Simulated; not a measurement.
## Two states of FeNiAgGe

```yaml
crystal:
  lattice:
    - [3.04951, -0.02169, 0.00052]
    - [-0.02169, 3.07076, -0.02305]
    - [0.00220, -0.09694, 12.54989]
  atoms:
    - { symbol: Ag, position: [0.16027, 0.47208, 0.07505] }
    - { symbol: Ag, position: [0.16586, 0.47679, 0.37500] }
    - { symbol: Ge, position: [0.70959, 0.00137, 0.22393] }
    - { symbol: Ge, position: [0.65033, 0.98216, 0.51763] }
    - { symbol: Ni, position: [0.24096, 0.44047, 0.64892] }
    - { symbol: Ni, position: [0.24005, 0.49383, 0.83669] }
    - { symbol: Fe, position: [0.74822, 0.02483, 0.74766] }
    - { symbol: Fe, position: [0.73424, 0.98854, 0.92159] }
```

The numbers come from plane-wave PAW DFT: r2SCAN, 500 eV, 6×6×2 (shifted by 0, 0, 0.5 steps) k points, fermi-dirac occupations (width 0.1 eV). Nothing was relaxed.

State A: no moments (no spin polarisation). State B: Ni5 up, Ni6 up, Fe7 up, Fe8 up (collinear spin).

Compare the two self-consistent states.

State B is lower by 363.3 meV an atom at zero smearing; in free energy at this smearing B lies -349.2 meV an atom from A.

| state | free energy (meV/atom) | largest moment in a small sphere (μB) | net moment (μB/cell) | gap on mesh (eV) | pressure (GPa) | largest force (eV/Å) |
| --- | --- | --- | --- | --- | --- | --- |
| A | 349.2 | 0.00 | 0.00 | metal | -4.8 | 1.50 |
| B | 0.0 | 2.96 | 7.18 | metal | 2.9 | 2.47 |

Origin: two films stacked, so it need not be a known compound. Caveats: the k mesh is coarse if the cell is a metal; atoms or cell far from equilibrium.

Time and hardware: of two timed runs behind this (inputs of 8 atoms), the shorter took 2.9 min of wall time and the longer 7.2 min, on one thread (processor not recorded). Launch command: `dft run input.yaml --threads 1 --pin off --max-ram 2560MiB --backend cpu --events-out ev --progress --plain --runs-dir out`. The program was a development build.
